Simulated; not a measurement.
All numbers below come from DFT PBE, scalar-relativistic, plane waves, PAW. All cells share a 420 eV cutoff and Γ-centred k meshes spaced at most about 0.3 Å⁻¹ (about 0.25 or finer for metals, 2π included). No spin polarisation.

All energies are static (0 K, no zero-point motion).

Two relaxed structures of Ge3P5:

A.

```xyz
16
Lattice="3.5774 0.0000 0.0000 -1.7887 3.0981 0.0000 0.0000 0.0000 35.6696" Properties=species:S:1:pos:R:3 pbc="T T T"
Ge    1.7887    1.0327   23.3828
Ge    1.7887    1.0327   20.9009
Ge    0.0000    2.0654   12.2868
Ge    0.0000    2.0654   14.7687
Ge    0.0000    0.0000    1.2408
Ge    0.0000    0.0000   34.4288
P     0.0000    0.0000   29.5005
P     0.0000    2.0654   28.3157
P     0.0000    0.0000   24.4774
P     0.0000    2.0654   19.8061
P     0.0000    0.0000   11.1922
P     1.7887    1.0327   15.8635
P     0.0000    0.0000    6.1692
P     1.7887    1.0327    7.3540
P     0.0000    2.0654    2.3354
P     1.7887    1.0327   33.3342
```

B.

```xyz
8
Lattice="-2.5627 2.5627 5.1269 2.5627 -2.5627 5.1269 2.5627 2.5627 -5.1269" Properties=species:S:1:pos:R:3 pbc="T T T"
Ge    0.0000    0.0000    2.5058
Ge    0.0000    0.0000    7.7480
Ge    0.0000    0.0000    5.1269
P     0.0000    2.5627    2.5634
P     2.5627    0.0000    2.5634
P     0.0000    0.0000    0.0000
P     0.0000    2.5627    0.0000
P     2.5627    0.0000    0.0000
```

Question: Which would you expect to be lower, and how large is the difference?

Answer: A is lower, by 96 meV/atom. A has space group P-3m1 (No. 164), 24.7 Å³/atom and a gap of 0.58 eV on its mesh; B has space group I4/mmm (No. 139), 16.8 Å³/atom and no gap. Counting P atoms around Ge (those within 1.25 times the shortest such distance or 1.15 times the sum of covalent radii, 1.27 where that leaves under three; a slash parts the counts of unlike sites), A has Ge 3 and B has Ge 4/5. A holds Ge–Ge pairs (shortest 2.48 Å) and P–P nets (shortest 2.38 Å); B holds Ge–Ge units of three or more atoms (shortest 2.62 Å). Even the lower one lies +0.05 eV/atom against the reference forms of the elements (uncorrected), so neither is stable at this level. In A, Ge on its first site has 3 P at 2.34 Å and 1 Ge at 2.48 Å; Ge on its second site has 3 P at 2.34 Å and 1 Ge at 2.48 Å; P on its first site is surrounded by 3 P at 2.38 Å; 5 more sites not described. In B, Ge on a site of symmetry 4mm has 5 P at 2.51–2.56 Å and 1 Ge at 2.62 Å; Ge on a site of symmetry 4/mmm has 4 P at 2.56 Å and 2 Ge at 2.62 Å; P on a site of symmetry -4m2 has 4 Ge at 2.56 Å and 2 P at 2.56 Å; 2 more sites not described. Both come from invented guesses. The lowest form computed isn't among them: it has space group R3m (No. 160), 17.8 Å³/atom and lies 6 meV/atom below the best shown.

No dispersion correction is applied, so the spacing and binding between layers, chains or molecules are poorly described (P-3m1), and this can change margins and order among such cells. Kohn–Sham gaps at this level usually fall short of measured ones. In I4/mmm an odd number of electrons in the primitive cell allows no gap without spin; a larger cell or a magnetic state could open one. Cells relaxed within their symmetry can be saddle points. Some types were kept out of the candidates beforehand, so the set may lack a known form.
